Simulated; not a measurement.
This is a single-point calculation with the program on In2O3 built on the corundum prototype; the level of theory is r2SCAN. The cell was relaxed beforehand with r2SCAN.

```yaml
crystal:
  lattice:
    - [2.753820859, 1.5899192142, 4.8543403845]
    - [-2.753820859, 1.5899192142, 4.8543403845]
    - [0.0, -3.1798384285, 4.8543403845]
  atoms:
    - { symbol: In, position: [0.8570396382, 0.8570396382, 0.8570396382] }
    - { symbol: In, position: [0.3570396382, 0.3570396382, 0.3570396382] }
    - { symbol: In, position: [0.1429603618, 0.1429603618, 0.1429603618] }
    - { symbol: In, position: [0.6429603618, 0.6429603618, 0.6429603618] }
    - { symbol: O, position: [0.4533861849, 0.0466138151, 0.75] }
    - { symbol: O, position: [0.0466138151, 0.75, 0.4533861849] }
    - { symbol: O, position: [0.5466138151, 0.9533861849, 0.25] }
    - { symbol: O, position: [0.25, 0.5466138151, 0.9533861849] }
    - { symbol: O, position: [0.9533861849, 0.25, 0.5466138151] }
    - { symbol: O, position: [0.75, 0.4533861849, 0.0466138151] }
kpoints:
  mp_grid: { grid: [6, 6, 6] }
  band_path:
    path:
      - [0.0, 0.0, 0.0]
      - [0.5, 0.5, 0.5]
      - [0.7618181255, 0.2381818745, 0.5]
      - [0.5, -0.2381818745, 0.2381818745]
      - [0.5, 0.0, 0.0]
      - [0.3690909373, -0.3690909373, 0.0]
      - [0.6309090627, 0.0, 0.3690909373]
      - [0.5, 0.0, 0.5]
      - [0.0, 0.192708, -0.197917]
    npoints: 1
hamiltonian:
  xc: r2scan
scf:
  occupations: { method: fixed }
  n_extra_bands: 6
output:
  forces: true
  stress: true
  eigenvalues: true
```

The output follows, shortened, with numbered blanks.
```
Functional definition: r2SCAN
Crystal: 10 atoms, lattice volume = 127.524 Å³
Basis set: ecut = 500 eV, 3227 PW (Γ)
Bands: 50, of which v1, the nominal top of the filled ones, is band 44 counted from 1 (43 counted from 0)
Symmetry: 12 space group operations
Space group: R-3c (ITA 167)
k-points: 32 of 216
Free energy (F): -25861.469325 eV
[1]
--- Stress (GPa, compression-positive) ---
[2]
--- Band table (eV; the first three rows and the last of 32) ---
[3]
```

The rows of the band table are 0: (0, 0, 0) = Γ, 1: (0, 0, 1/6), 2: (0, 0, 1/3), 31: (-1/2, -1/2, -1/2) = T.

Problem. What stood in the gaps? They hold the stress, the Fermi energy and the band table.

Solution.
```
[1]
Fermi energy:    8.431908 eV
[2]
        0.002256       0.000000       0.000000
        0.000000       0.002256       0.000000
        0.000000       0.000000      -0.000577
  P = ⅓ Tr σ = 0.0013 GPa (0.013 kbar)
[3]
  k-point 0: bands = […, 8.0380, 8.0380, 8.1738, 8.1738, 8.3997, 8.3997, 10.2356, 14.6171, 15.3955, 16.3530, …]
  k-point 1: bands = […, 7.9421, 7.9499, 8.1701, 8.2367, 8.2441, 8.3797, 11.0632, 14.9206, 15.2487, 16.0667, …]
  k-point 2: bands = […, 7.7872, 7.8275, 7.8381, 7.9049, 8.2948, 8.4319, 12.5096, 15.0017, 15.0826, 15.3558, …]
  k-point 31: bands = […, 7.3434, 7.3434, 8.2448, 8.2448, 8.2448, 8.2448, 13.3787, 13.3787, 16.3146, 16.3146, …]
```
The trailing digits, and the zero of the energies, depend on the potentials and thresholds.

The r2SCAN gap is indirect, 1.80 eV (k = (0, 0.193, -0.198) to Γ), below the direct gap of 1.84 eV at Γ. The mean stress is close to zero (0.00 GPa).

Run as `dft run input.yaml --threads 4 --pin off --max-ram 7372MiB --backend cpu --events-out ev --progress --plain --runs-dir out`. Wall time 9.3 s on 4 threads of Arm Neoverse V2, with other jobs on the host, load about 0.7 per core; peak host memory 0.96 GiB.

No spin polarisation and no zero-point or thermal motion.

Spin-orbit coupling is left out, which matters wherever the heavy atoms make up the band edges.
